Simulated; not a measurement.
Diamond C, relaxed with r2SCAN, was run under altered settings. All numbers are computed, without spin polarisation but where a row says otherwise.

```yaml
crystal:
  lattice:
    - [0.00000, 1.78012, 1.78012]
    - [1.78012, 0.00000, 1.78012]
    - [1.78012, 1.78012, 0.00000]
  atoms:
    - { symbol: C, position: [0.00000, 0.00000, 0.00000] }
    - { symbol: C, position: [0.25000, 0.25000, 0.25000] }
```

The base run's other keys:
```yaml
kpoints:
  mp_grid: { grid: [6, 6, 6] }
hamiltonian:
  xc: hse06
scf:
  occupations: { method: fixed }
  n_extra_bands: 4
```

It takes 10 iterations with 229 plane waves at 420 eV and 16 k points, and leaves a mean stress of -5.73 GPa. The gap over this mesh is 5.341 eV. It ran on 4 threads of Arm Neoverse V1, with other jobs on the host.

Outcomes, with energy and stress as changes against the base:

| setting | outcome | ΔF (meV/atom) | Δ mean stress (GPa) | gap on the mesh (eV) | iterations | wall time |
| --- | --- | --- | --- | --- | --- | --- |
| PBE hybrid, exx coeff -0.2, omega 0.2078 1/Å | refused | – | – | – | – | 0.01 s |
| PBE hybrid, exx coeff 0.2, omega 0.5 1/Å | converged | – | +3.4 | 4.643 | 8 | 1.5 s |
| PBE hybrid, exx coeff 0.75, omega 0.3 1/Å | converged | – | -17.1 | 7.099 | 15 | 1.8 s |
| PBE hybrid, exx coeff 0.05, omega 0.3 1/Å | converged | – | +8.0 | 4.356 | 8 | 1.5 s |
| scf.mixing.preconditioner: kerker | converged | 0.0 | 0.0 | 5.341 | 9 | 1.5 s |
| scf.n_extra_bands: 1 | converged | 0.0 | 0.0 | 5.341 | 9 | 1.5 s |

A dash marks a value that wasn't obtained or can't be compared. Stress is positive in compression. The base took 1.6 s.

- PBE hybrid, exx coeff -0.2, omega 0.2078 1/Å. It is rejected at once. Error: invalid value for `hamiltonian.xc.exx.coeff`: must be finite and in (0, 1]; got -0.2
- PBE hybrid, exx coeff 0.2, omega 0.5 1/Å. That is 20 % exact exchange, screened with ω = 0.5 1/Å, against HSE06's 25 % screened at 0.208 1/Å. The mean stress moves by +3.4 GPa and the gap on the mesh by -0.698 eV (to 4.643). Totals of different functionals aren't comparable.
- PBE hybrid, exx coeff 0.75, omega 0.3 1/Å. That is 75 % exact exchange, screened with ω = 0.3 1/Å, against HSE06's 25 % screened at 0.208 1/Å. The mean stress moves by -17.1 GPa and the gap on the mesh by +1.758 eV (to 7.099). Totals of different functionals aren't comparable.
- PBE hybrid, exx coeff 0.05, omega 0.3 1/Å. That is 5 % exact exchange, screened with ω = 0.3 1/Å, against HSE06's 25 % screened at 0.208 1/Å. The mean stress moves by +8.0 GPa and the gap on the mesh by -0.984 eV (to 4.356). Totals of different functionals aren't comparable.

Within 1 meV an atom, 0.1 GPa and 0.005 eV of the base stay: scf.mixing.preconditioner: kerker; scf.n_extra_bands: 1.

The stress of a hybrid is loosely converged in these runs.

The meshes of the hybrids are coarse, so their gaps aren't converged to the digits shown.
